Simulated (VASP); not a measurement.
Set up this calculation in VASP 6.6.1, as the native input.

```
Task                   : single point
Functional             : LDA
Potentials or basis    : VASP PAW LDA potentials, release 64 (C, Si, H)
Cutoff                 : 450 eV
k mesh                 : 8 × 8 × 1
Occupations            : gaussian, width 0.05 eV
Spin                   : no spin polarisation
Further INCAR settings : ALGO = Normal; EDIFF = 1e-07; NBANDS = 28
```

The structure of Si2HC2 lies in POSCAR:

```
Si2HC2
1.0
    3.0800000000      0.0000000000      0.0000000000
   -1.5400000000      2.6673580000      0.0000000000
    0.0000000000      0.0000000000     23.7900000000
C Si H
4 4 2
Direct
    0.0000000000      0.0000000000      0.3222440000
    0.3333330000      0.6666670000      0.4256450000
    0.6666670000      0.3333330000      0.5311100000
    0.3333330000      0.6666670000      0.6360420000
    0.3333330000      0.6666670000      0.3467140000
    0.6666670000      0.3333330000      0.4519150000
    0.3333330000      0.6666670000      0.5570630000
    0.0000000000      0.0000000000      0.6616090000
    0.0000000000      0.0000000000      0.7219065872
    0.0000000000      0.0000000000      0.2755510000
```

These files were run (other wordings do the same):

INCAR

```
SYSTEM = Si2HC2
  PREC = Accurate
  ENCUT = 450
  EDIFF = 1E-7
  ISMEAR = 0
  SIGMA = 0.05
  LREAL = .False.
  LASPH = .True.
  NELM = 80
  ALGO = Normal
  ISIF = 2
  LWAVE = .False.
  LCHARG = .True.
  GGA = CA
  LELF = .True.
  LVHAR = .True.
  LVACPOTAV = .True.
  NBANDS = 28
```

KPOINTS

```
Automatic mesh
0
Gamma
  8 8 1
  0 0 0
```

Potentials or basis: VASP PAW LDA potentials, release 64 (C, Si, H).

Command:

```sh
$ cat potpaw_LDA.64/C/POTCAR potpaw_LDA.64/Si/POTCAR potpaw_LDA.64/H/POTCAR > POTCAR
$ mpirun -np 1 vasp_std > vasp.out
```

Results of the run:

* Largest force: 1.305 eV/Å
* Band gap on the k mesh: 2.47 eV, indirect (least direct gap 3.64 eV)

It took 55 s on 1 thread of Intel(R) Xeon(R) Platinum 8375C CPU @ 2.90GHz (Ice Lake), with other jobs on the host, peak memory 0.25 GiB.
